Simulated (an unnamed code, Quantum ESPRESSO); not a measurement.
# H-CC-Cl chair, 1 layer: capacitance across a vacuum gap, part 2 of 5

Aim: potential against charge for H-CC-Cl chair, 1 layer facing a metal electrode, and the capacitance that follows.

Quantum ESPRESSO 7.5; plane-wave DFT, PBE, GBRV ultrasoft pseudopotentials; geometry by the unnamed code with PAW datasets.

So far: Set-up; Geometry from the unnamed code.

### Step 3. Self-consistent run: charge -0.0163 e a cell

ESM with bc3 puts vacuum below and a metal electrode at the cell's upper end, z = c/2, which holds the counter charge and sets the zero of potential. tot_charge counts missing electrons, so a negative value adds electrons. The energies and forces that the log prints for charged cells are not used here.

Level of this step: plane-wave DFT, PBE, GBRV ultrasoft pseudopotentials (Quantum ESPRESSO 7.5).

q0.in

```
&control
  prefix = 'q0'
  outdir = './out'
  pseudo_dir = './pseudo'
  calculation = 'scf'
  tprnfor = .true.
/
&system
  ibrav = 0
  nat = 4
  ntyp = 3
  ecutwfc = 40
  ecutrho = 200
  occupations = 'smearing'
  smearing = 'fd'
  degauss = 0.004
  assume_isolated = 'esm'
  esm_bc = 'bc3'
  tot_charge = -0.0163
/
&electrons
  conv_thr = 1e-08
  mixing_beta = 0.4
  electron_maxstep = 120
  mixing_mode = 'local-TF'
/
ATOMIC_SPECIES
  Cl  35.4500  cl_pbe_v1.4.uspp.F.UPF
  C   12.0110  c_pbe_v1.2.uspp.F.UPF
  H   1.0080  h_pbe_v1.4.uspp.F.UPF
CELL_PARAMETERS angstrom
  2.75985642780954 -0.00000000000000 -0.00000000000000
  -1.37992821390477 2.39010577728084 0.00000000000000
  -0.00000000000000 0.00000000000000 19.35666666670000
ATOMIC_POSITIONS crystal
  Cl  0.666666666667 0.333333333333 0.068748458951
  C   0.666666666667 0.333333333333 0.159845265701
  C   0.333333333333 0.666666666667 0.184119330487
  H   0.333333333333 0.666666666667 0.241222266036
K_POINTS automatic
  36 36 1 0 0 0
```

Launch:

```sh
OMP_NUM_THREADS=1 mpirun -n 4 pw.x -nk 4 -in q0.in > q0.out
```

The log of the run:

```text
Program PWSCF v.7.5 starts
[citation notice left out]

     Parallel version (MPI & OpenMP), running on       4 processor cores
     Number of MPI processes:                 4
     Threads/MPI process:                     1

     MPI processes distributed on     1 nodes
[...]
Current dimensions of program PWSCF are:
     Max number of different atomic species (ntypx) = 10
     Max number of k-points (npk) =  40000
     Max angular momentum in pseudopotentials (lmaxx) =  4
     Message from routine setup:
     using ibrav=0 with symmetry is DISCOURAGED, use correct ibrav instead

     K-points division:     npool     =       4
     Subspace diagonalization in iterative solution of the eigenvalue problem:
     a serial algorithm will be used

     G-vector sticks info
     --------------------
     sticks:   dense  smooth     PW     G-vecs:    dense   smooth      PW
     Sum         379     301     91                41139    29523    5213

     Using Slab Decomposition

     bravais-lattice index     =            0
     lattice parameter (alat)  =       5.2154  a.u.
     unit-cell volume          =     861.6498 (a.u.)^3
     number of atoms/cell      =            4
     number of atomic types    =            3
     number of electrons       =        16.02
     number of Kohn-Sham states=           12
     kinetic-energy cutoff     =      40.0000  Ry
     charge density cutoff     =     200.0000  Ry
     scf convergence threshold =      1.0E-08
     mixing beta               =       0.4000
     number of iterations used =            8  local-TF  mixing
     Exchange-correlation=  SLA  PW   PBX  PBC
                           (   1   4   3   4   0   0   0)

     Effective Screening Medium Method
     =================================
     Boundary Conditions: Vacuum-Slab-Metal
     total charge in unit cell        =  -0.0163
     grid points for fit at edges     =        4

     celldm(1)=   5.215373  celldm(2)=   0.000000  celldm(3)=   0.000000
     celldm(4)=   0.000000  celldm(5)=   0.000000  celldm(6)=   0.000000

     crystal axes: (cart. coord. in units of alat)
               a(1) = (   1.000000  -0.000000  -0.000000 )
               a(2) = (  -0.500000   0.866025   0.000000 )
               a(3) = (  -0.000000   0.000000   7.013650 )

     reciprocal axes: (cart. coord. in units 2 pi/alat)
               b(1) = (  1.000000  0.577350  0.000000 )
               b(2) = (  0.000000  1.154701  0.000000 )
               b(3) = (  0.000000  0.000000  0.142579 )

     PseudoPot. # 1 for Cl read from file:
     ./pseudo/cl_pbe_v1.4.uspp.F.UPF
     Pseudo is Ultrasoft + core correction, Zval =  7.0
     Generated by new atomic code, or converted to UPF format
     Using radial grid of  909 points,  6 beta functions with:
                l(1) =   0
                l(2) =   0
                l(3) =   1
                l(4) =   1
                l(5) =   2
                l(6) =   2
     Q(r) pseudized with  8 coefficients,  rinner =    1.300   1.300   1.300
                                                       1.300   1.300

     PseudoPot. # 2 for C  read from file:
     ./pseudo/c_pbe_v1.2.uspp.F.UPF
     Pseudo is Ultrasoft + core correction, Zval =  4.0
     Generated by new atomic code, or converted to UPF format
     Using radial grid of  721 points,  4 beta functions with:
                l(1) =   0
                l(2) =   0
                l(3) =   1
                l(4) =   1
     Q(r) pseudized with  8 coefficients,  rinner =    1.100   1.100   1.100

     PseudoPot. # 3 for H  read from file:
     ./pseudo/h_pbe_v1.4.uspp.F.UPF
     Pseudo is Ultrasoft, Zval =  1.0
     Generated by new atomic code, or converted to UPF format
     Using radial grid of  615 points,  2 beta functions with:
                l(1) =   0
                l(2) =   0
     Q(r) pseudized with  8 coefficients,  rinner =    0.700

     atomic species   valence    mass     pseudopotential
     Cl                7.00    35.45000     Cl( 1.00)
     C                 4.00    12.01100     C ( 1.00)
     H                 1.00     1.00800     H ( 1.00)

      6 Sym. Ops. (no inversion) found

   Cartesian axes

     site n.     atom                  positions (alat units)
         1        Cl     tau(   1) = (   0.5000000   0.2886751   0.4821776  )
         2        C      tau(   2) = (   0.5000000   0.2886751   1.1210987  )
         3        C      tau(   3) = (  -0.0000000   0.5773503   1.2913485  )
         4        H      tau(   4) = (  -0.0000000   0.5773503   1.6918485  )

     number of k points=   127  Fermi-Dirac smearing, width (Ry)=  0.0040

     Number of k-points >= 100: set verbosity='high' to print them.

     Dense  grid:    41139 G-vectors     FFT dimensions: (  24,  24, 180)

     Smooth grid:    29523 G-vectors     FFT dimensions: (  24,  24, 150)

     Initial potential from superposition of free atoms

     starting charge      15.9999, renormalised to      16.0163

     negative rho (up, down):  1.455E-02 0.000E+00
     Starting wfcs are   13 randomized atomic wfcs

     Self-consistent Calculation

     iteration #  1     ecut=    40.00 Ry     beta= 0.40
     Davidson diagonalization with overlap
     ethr =  1.00E-02,  avg # of iterations =  5.5

     Threshold (ethr) on eigenvalues was too large:
     Diagonalizing with lowered threshold

     Davidson diagonalization with overlap
     ethr =  7.65E-04,  avg # of iterations =  7.7

     negative rho (up, down):  1.462E-02 0.000E+00

     total energy              =     -57.31475874 Ry
     estimated scf accuracy    <       0.17342917 Ry

     iteration #  2     ecut=    40.00 Ry     beta= 0.40
[...]
negative rho (up, down):  1.551E-02 0.000E+00

[...]
total energy              =     -57.27966231 Ry
     estimated scf accuracy    <       0.09640736 Ry

     iteration #  3     ecut=    40.00 Ry     beta= 0.40
[...]
c_bands:  2 eigenvalues not converged
     c_bands:  1 eigenvalues not converged
     c_bands:  1 eigenvalues not converged
     c_bands:  1 eigenvalues not converged
     c_bands:  3 eigenvalues not converged
[...]
negative rho (up, down):  1.475E-02 0.000E+00

[...]
total energy              =     -57.29680010 Ry
[...]
c_bands:  1 eigenvalues not converged
     c_bands:  2 eigenvalues not converged
     c_bands:  1 eigenvalues not converged
[...]
negative rho (up, down):  1.439E-02 0.000E+00

[...]
total energy              =     -57.31334808 Ry
     estimated scf accuracy    <       0.00173934 Ry

     iteration #  9     ecut=    40.00 Ry     beta= 0.40
[...]
c_bands:  2 eigenvalues not converged
     c_bands:  2 eigenvalues not converged
     c_bands:  2 eigenvalues not converged
     c_bands:  3 eigenvalues not converged
     c_bands:  2 eigenvalues not converged
[...]
negative rho (up, down):  1.424E-02 0.000E+00

[...]
total energy              =     -57.31324118 Ry
     estimated scf accuracy    <       0.00053915 Ry

     iteration # 10     ecut=    40.00 Ry     beta= 0.40
[...]
c_bands:  2 eigenvalues not converged
     c_bands:  2 eigenvalues not converged
     c_bands:  2 eigenvalues not converged
     c_bands:  2 eigenvalues not converged
     c_bands:  2 eigenvalues not converged
     c_bands:  1 eigenvalues not converged
     c_bands:  1 eigenvalues not converged
     c_bands:  1 eigenvalues not converged
     c_bands:  1 eigenvalues not converged
     c_bands:  3 eigenvalues not converged
     c_bands:  1 eigenvalues not converged
     c_bands:  1 eigenvalues not converged
     c_bands:  1 eigenvalues not converged
     c_bands:  1 eigenvalues not converged
     c_bands:  2 eigenvalues not converged
     c_bands:  2 eigenvalues not converged
     c_bands:  2 eigenvalues not converged
     c_bands:  1 eigenvalues not converged
     c_bands:  1 eigenvalues not converged
     c_bands:  1 eigenvalues not converged
[...]
negative rho (up, down):  1.413E-02 0.000E+00

[...]
total energy              =     -57.31341436 Ry
     estimated scf accuracy    <       0.00081737 Ry

     iteration # 11     ecut=    40.00 Ry     beta= 0.40
[...]
c_bands:  2 eigenvalues not converged
     c_bands:  2 eigenvalues not converged
     c_bands:  1 eigenvalues not converged
     c_bands:  1 eigenvalues not converged
     c_bands:  1 eigenvalues not converged
[...]
negative rho (up, down):  1.419E-02 0.000E+00

[...]
total energy              =     -57.31370791 Ry
     estimated scf accuracy    <       0.00070431 Ry

     iteration # 12     ecut=    40.00 Ry     beta= 0.40
[...]
c_bands:  2 eigenvalues not converged
     c_bands:  2 eigenvalues not converged
[...]
negative rho (up, down):  1.457E-02 0.000E+00

[...]
total energy              =     -57.31337215 Ry
     estimated scf accuracy    <       0.00088855 Ry

     iteration # 13     ecut=    40.00 Ry     beta= 0.40
[...]
c_bands:  2 eigenvalues not converged
     c_bands:  2 eigenvalues not converged
     c_bands:  1 eigenvalues not converged
     c_bands:  1 eigenvalues not converged
     c_bands:  1 eigenvalues not converged
     c_bands:  1 eigenvalues not converged
     c_bands:  2 eigenvalues not converged
     c_bands:  1 eigenvalues not converged
     c_bands:  1 eigenvalues not converged
     c_bands:  1 eigenvalues not converged
     c_bands:  1 eigenvalues not converged
     c_bands:  1 eigenvalues not converged
[...]
negative rho (up, down):  1.453E-02 0.000E+00

[...]
total energy              =     -57.31347796 Ry
     estimated scf accuracy    <       0.00043330 Ry

     iteration # 14     ecut=    40.00 Ry     beta= 0.40
[...]
c_bands:  2 eigenvalues not converged
     c_bands:  1 eigenvalues not converged
     c_bands:  1 eigenvalues not converged
     c_bands:  2 eigenvalues not converged
     c_bands:  2 eigenvalues not converged
     c_bands:  1 eigenvalues not converged
     c_bands:  2 eigenvalues not converged
     c_bands:  1 eigenvalues not converged
     c_bands:  1 eigenvalues not converged
[...]
negative rho (up, down):  1.473E-02 0.000E+00

[...]
total energy              =     -57.31362755 Ry
     estimated scf accuracy    <       0.00071136 Ry

[...]
iteration # 27     ecut=    40.00 Ry     beta= 0.40
[...]
negative rho (up, down):  1.411E-02 0.000E+00

[...]
total energy              =     -57.31365159 Ry
     estimated scf accuracy    <       0.00000499 Ry

     iteration # 28     ecut=    40.00 Ry     beta= 0.40
[...]
negative rho (up, down):  1.410E-02 0.000E+00

[...]
total energy              =     -57.31363869 Ry
     estimated scf accuracy    <       0.00000084 Ry

     iteration # 29     ecut=    40.00 Ry     beta= 0.40
[...]
negative rho (up, down):  1.410E-02 0.000E+00

[...]
total energy              =     -57.31363456 Ry
     estimated scf accuracy    <       0.00000044 Ry

     iteration # 30     ecut=    40.00 Ry     beta= 0.40
[...]
negative rho (up, down):  1.409E-02 0.000E+00

[...]
total energy              =     -57.31362597 Ry
     estimated scf accuracy    <       0.00000021 Ry

     iteration # 31     ecut=    40.00 Ry     beta= 0.40
[...]
negative rho (up, down):  1.409E-02 0.000E+00

[...]
total energy              =     -57.31362440 Ry
     estimated scf accuracy    <       0.00000005 Ry

     iteration # 32     ecut=    40.00 Ry     beta= 0.40
[...]
negative rho (up, down):  1.409E-02 0.000E+00

[...]
total energy              =     -57.31362233 Ry
     estimated scf accuracy    <       0.00000001 Ry

     iteration # 33     ecut=    40.00 Ry     beta= 0.40
[...]
negative rho (up, down):  1.409E-02 0.000E+00

[...]
total energy              =     -57.31361700 Ry
     estimated scf accuracy    <       0.00000001 Ry

     iteration # 34     ecut=    40.00 Ry     beta= 0.40
[...]
negative rho (up, down):  1.409E-02 0.000E+00

[...]
End of self-consistent calculation

     Number of k-points >= 100: set verbosity='high' to print the bands.

     the Fermi energy is    -0.3220 ev

!    total energy              =     -57.31361762 Ry
     estimated scf accuracy    <          1.5E-09 Ry
     smearing contrib. (-TS)   =      -0.00019219 Ry
     internal energy E=F+TS    =     -57.31342544 Ry

     The total energy is F=E-TS. E is the sum of the following terms:
     one-electron contribution =   -3324.14655789 Ry
     hartree contribution      =    1665.37495147 Ry
     xc contribution           =     -17.33155210 Ry
     ewald contribution        =    1618.78973308 Ry

     convergence has been achieved in  34 iterations

     negative rho (up, down):  1.409E-02 0.000E+00

     Forces acting on atoms (cartesian axes, Ry/au):

     atom    1 type  1   force =     0.00000000   -0.00000000   -0.00123121
     atom    2 type  2   force =     0.00000000    0.00000000    0.00068797
     atom    3 type  2   force =     0.00000000    0.00000000   -0.00629241
     atom    4 type  3   force =     0.00000000    0.00000000    0.00592565

     Total force =     0.008758     Total SCF correction =     0.000167

[...]
=------------------------------------------------------------------------------=
   JOB DONE.
=------------------------------------------------------------------------------=
[...]
```

Hardware: 4 MPI ranks of Arm Neoverse V2, shared host.

The run finished, but its numbers are not taken as the system's. The fault: added electrons spill across the gap towards the electrode.

### Step 4. SCF with pw.x: charge -0.0082 e a cell

The charge is stepped; where the run before has converged, its density is the start.

q1.in is the input of step 3 with these lines changed:

```diff
@@ -1,3 +1,3 @@
 &control
-  prefix = 'q0'
+  prefix = 'q1'
   outdir = './out'
@@ -18,3 +18,3 @@
   esm_bc = 'bc3'
-  tot_charge = -0.0163
+  tot_charge = -0.0082
 /
@@ -25,2 +25,3 @@
   mixing_mode = 'local-TF'
+  startingpot = 'file'
 /
```

Launch:

```sh
cp -r out/q0.save out/q1.save
OMP_NUM_THREADS=1 mpirun -n 4 pw.x -nk 4 -in q1.in > q1.out
```

The log of the run:

```text
[banner, memory and clock lines left out]
Program PWSCF v.7.5 starts
[...]
Message from routine setup:
[...]
number of electrons       =        16.01
     number of Kohn-Sham states=           12
     kinetic-energy cutoff     =      40.0000  Ry
     charge density cutoff     =     200.0000  Ry
[...]
number of k points=   127  Fermi-Dirac smearing, width (Ry)=  0.0040
[...]
Dense  grid:    41139 G-vectors     FFT dimensions: (  24,  24, 180)
[...]
The initial density is read from file :
[...]
negative rho (up, down):  1.408E-02 0.000E+00
     Starting wfcs are   13 randomized atomic wfcs
[...]
negative rho (up, down):  1.412E-02 0.000E+00
[...]
estimated scf accuracy    <       0.00289182 Ry
[...]
negative rho (up, down):  1.423E-02 0.000E+00
[...]
estimated scf accuracy    <       0.00184790 Ry
[...]
negative rho (up, down):  1.411E-02 0.000E+00
[...]
estimated scf accuracy    <       0.00031240 Ry
[...]
negative rho (up, down):  1.395E-02 0.000E+00
[...]
estimated scf accuracy    <       0.00022692 Ry
[...]
negative rho (up, down):  1.400E-02 0.000E+00
[...]
estimated scf accuracy    <       0.00008965 Ry
[...]
negative rho (up, down):  1.412E-02 0.000E+00
[...]
estimated scf accuracy    <       0.00005206 Ry
[...]
negative rho (up, down):  1.409E-02 0.000E+00
[...]
estimated scf accuracy    <       0.00008818 Ry
[...]
negative rho (up, down):  1.406E-02 0.000E+00
[...]
estimated scf accuracy    <       0.00009965 Ry
[...]
negative rho (up, down):  1.402E-02 0.000E+00
[...]
estimated scf accuracy    <       0.00003936 Ry
[...]
negative rho (up, down):  1.407E-02 0.000E+00
[...]
estimated scf accuracy    <       0.00000466 Ry
[...]
negative rho (up, down):  1.407E-02 0.000E+00
[...]
estimated scf accuracy    <       0.00000210 Ry
[...]
negative rho (up, down):  1.409E-02 0.000E+00
[...]
estimated scf accuracy    <       0.00000096 Ry
[...]
negative rho (up, down):  1.409E-02 0.000E+00
[...]
estimated scf accuracy    <       0.00000034 Ry
[...]
negative rho (up, down):  1.409E-02 0.000E+00
[...]
estimated scf accuracy    <       0.00000015 Ry
[...]
negative rho (up, down):  1.410E-02 0.000E+00
[...]
estimated scf accuracy    <       0.00000004 Ry
[...]
negative rho (up, down):  1.410E-02 0.000E+00
[...]
estimated scf accuracy    <       0.00000003 Ry
[...]
negative rho (up, down):  1.410E-02 0.000E+00
[...]
the Fermi energy is    -0.5533 ev
!    total energy              =     -57.31068882 Ry
     estimated scf accuracy    <          9.2E-09 Ry
     smearing contrib. (-TS)   =      -0.00009665 Ry
     internal energy E=F+TS    =     -57.31059217 Ry
[...]
one-electron contribution =   -3323.69922594 Ry
     hartree contribution      =    1664.93075413 Ry
     xc contribution           =     -17.33185344 Ry
     ewald contribution        =    1618.78973308 Ry
     convergence has been achieved in  17 iterations
     negative rho (up, down):  1.410E-02 0.000E+00
[...]
Total force =     0.008374     Total SCF correction =     0.000311
[...]
```

The run finished, but its numbers are not taken as the system's. The fault: added electrons spill across the gap towards the electrode.

(Part 2 of 5 ends here.)

[Logs are printed without paths, hosts, clocks, repeated set-up lines and the standing remarks that a program may print on its own settings, such as how far it seeks lower states.]

[Hosts, paths, dates, database ids (printed as entryN), source tags and the programs' standing remarks are cut or masked in the printed files.]

[Maps of the electrostatic potential energy from the unnamed code leave out the sawtooth potential of an applied field or a dipole correction, so their vacuum need not be flat; planar profiles and work functions include it.]
